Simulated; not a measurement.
## Two states of Eu$_{2}$CdHg$_{3}$

```
CELL_PARAMETERS angstrom
4.86328 -0.01629 0.00255
-2.44575 4.25505 -0.01212
0.00380 -0.01867 7.29971
ATOMIC_POSITIONS crystal
Eu 0.04801 0.03997 0.02400
Eu 0.05672 0.04237 0.49535
Cd 0.35021 0.61407 0.21866
Hg 0.37138 0.75199 0.74694
Hg 0.64217 0.34943 0.24080
Hg 0.55927 0.30417 0.77277
```

Single point with PBE. Cutoff 420 eV, PAW datasets, 4×4×3 (shifted by 0.5, 0, 0 steps) k mesh, fermi-dirac filling (width 0.1 eV).

State A: Eu1 up, Eu2 up (collinear spin). State B: Eu1 up, Eu2 down (collinear spin).

Problem. Compare the two self-consistent states.

Solution. State A is lower by 4.3 meV an atom at zero smearing. So small a gap isn't resolved on this mesh where a state is a metal.

| state | free energy (meV/atom) | largest moment in a small sphere (μB) | net moment (μB/cell) | gap on mesh (eV) | pressure (GPa) | largest force (eV/Å) |
| --- | --- | --- | --- | --- | --- | --- |
| A | 0.0 | 6.73 | 14.13 | metal | 14.5 | 5.89 |
| B | 4.0 | 6.71 | 0.01 | metal | 14.5 | 5.91 |

Origin: a cell with a point defect, so it need not be a known compound. Caveats: the k mesh is coarse if the cell is a metal; atoms or cell far from equilibrium; f shells without a U or exact exchange are poorly placed.

Cost: of two timed runs behind this (inputs of 6 atoms), the shorter took 1.7 min of wall time and the longer 2.7 min, on one thread (processor not recorded). The program was a development build.
